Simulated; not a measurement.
Li2IF, ordered on the rocksalt lattice (R-3m) with 4 atoms a cell, relaxed with r2SCAN: 8 runs, each a construction of maximally localised Wannier functions. It is trigonal, R-3m (No. 166); a = 3.772 Å, c = 17.176 Å in the conventional setting, 17.64 Å³ an atom. F has 6 Li at 2.42 Å; I has 6 Li at 2.83 Å; Li has 3 F at 2.42 Å and 3 I at 2.83 Å. No spin polarisation and no zero-point or thermal motion; the cell was built from a prototype and may be hypothetical.

```yaml
crystal:
  lattice:
    - [1.88595, 1.08886, 5.72517]
    - [-1.88595, 1.08886, 5.72517]
    - [0.00000, -2.17771, 5.72517]
  atoms:
    - { symbol: F, position: [0.00000, 0.00000, 0.00000] }
    - { symbol: I, position: [0.50000, 0.50000, 0.50000] }
    - { symbol: Li, position: [0.27200, 0.27200, 0.27200] }
    - { symbol: Li, position: [0.72800, 0.72800, 0.72800] }
```

Windows count from the top of the filled bands; a dash means that no such window was set (without an outer window there is no disentanglement). Rows marked drawn have settings drawn at random (some not listed).

```json
{"functional": "PBE", "SCF mesh": "6×6×6", "trial orbitals": "F s, F p, I s, I p", "functions": "8", "mesh": "6×6×6", "window (eV)": "–", "frozen (eV)": "–", "settings": "chosen", "Ω total (Å²)": "8.74", "Ω invariant (Å²)": "7.13", "largest spread (Å²)": "1.69", "least projectability": "0.96", "interpolation miss of the model's filled bands (eV, to the nearest computed level)": "0.022"}
{"functional": "PBE", "SCF mesh": "6×6×6", "trial orbitals": "F s, F p, I s, I p", "functions": "8", "mesh": "4×4×4", "window (eV)": "–", "frozen (eV)": "–", "settings": "chosen", "Ω total (Å²)": "8.33", "Ω invariant (Å²)": "6.74", "largest spread (Å²)": "1.62", "least projectability": "0.96", "interpolation miss of the model's filled bands (eV, to the nearest computed level)": "0.102"}
{"functional": "r2SCAN", "SCF mesh": "6×6×6", "trial orbitals": "F s, F p, I s, I p", "functions": "8", "mesh": "6×6×6", "window (eV)": "–", "frozen (eV)": "–", "settings": "chosen", "Ω total (Å²)": "8.50", "Ω invariant (Å²)": "6.88", "largest spread (Å²)": "1.64", "least projectability": "0.97", "interpolation miss of the model's filled bands (eV, to the nearest computed level)": "0.018"}
{"functional": "r2SCAN", "SCF mesh": "6×6×6", "trial orbitals": "F p, I p", "functions": "6", "mesh": "6×6×6", "window (eV)": "–", "frozen (eV)": "–", "settings": "chosen", "Ω total (Å²)": "8.46", "Ω invariant (Å²)": "8.42", "largest spread (Å²)": "2.22", "least projectability": "0.92", "interpolation miss of the model's filled bands (eV, to the nearest computed level)": "0.016"}
{"functional": "HSE06", "SCF mesh": "6×6×6", "trial orbitals": "F s, F p, I s, I p", "functions": "8", "mesh": "6×6×6", "window (eV)": "–", "frozen (eV)": "–", "settings": "chosen", "Ω total (Å²)": "8.50", "Ω invariant (Å²)": "6.88", "largest spread (Å²)": "1.64", "least projectability": "0.97", "interpolation miss of the model's filled bands (eV, to the nearest computed level)": "–"}
{"functional": "PBE", "SCF mesh": "6×6×6", "trial orbitals": "F s, F p, I s, I p", "functions": "8", "mesh": "6×6×6", "window (eV)": "-23.0 to +18.5", "frozen (eV)": "–", "settings": "drawn", "Ω total (Å²)": "5.83", "Ω invariant (Å²)": "4.45", "largest spread (Å²)": "1.13", "least projectability": "0.85", "interpolation miss of the model's filled bands (eV, to the nearest computed level)": "1.256"}
```

Task: Estimate from these rows what the further settings give.
```tsv
functional	SCF mesh	trial orbitals	functions	mesh	window (eV)	frozen (eV)	settings
PBE	6×6×6	F p, I p	6	6×6×6	–	–	chosen
PBE	6×6×6	F s, F p, I s, I p	8	8×8×8	–	–	chosen
```

Result:
```json
{"functional": "PBE", "SCF mesh": "6×6×6", "trial orbitals": "F p, I p", "functions": "6", "mesh": "6×6×6", "window (eV)": "–", "frozen (eV)": "–", "settings": "chosen", "Ω total (Å²)": "8.70", "Ω invariant (Å²)": "8.65", "largest spread (Å²)": "2.27", "least projectability": "0.92", "interpolation miss of the model's filled bands (eV, to the nearest computed level)": "0.021"}
{"functional": "PBE", "SCF mesh": "6×6×6", "trial orbitals": "F s, F p, I s, I p", "functions": "8", "mesh": "8×8×8", "window (eV)": "–", "frozen (eV)": "–", "settings": "chosen", "Ω total (Å²)": "8.90", "Ω invariant (Å²)": "7.28", "largest spread (Å²)": "1.71", "least projectability": "0.96", "interpolation miss of the model's filled bands (eV, to the nearest computed level)": "0.006"}
```

For F s, F p, I s, I p with PBE the spread goes 8.33 Å² (4×4×4), 8.74 Å² (6×6×6), 8.90 Å² (8×8×8): finite differences on a coarse mesh understate it.

Spin-orbit coupling is left out, which matters wherever the heavy atoms make up the band edges.

Time and hardware: 8 timed runs behind this (inputs of 4 atoms) took 1.5 s to 4.1 min of wall time each (median 3.7 s), on 4 threads of Arm Neoverse V2. Launch command: `dft run input.yaml --threads 4 --pin off --max-ram 3686MiB --backend cpu --events-out ev --progress --plain --runs-dir out`. The hosts were shared, so the times are rough. The program was a development build.
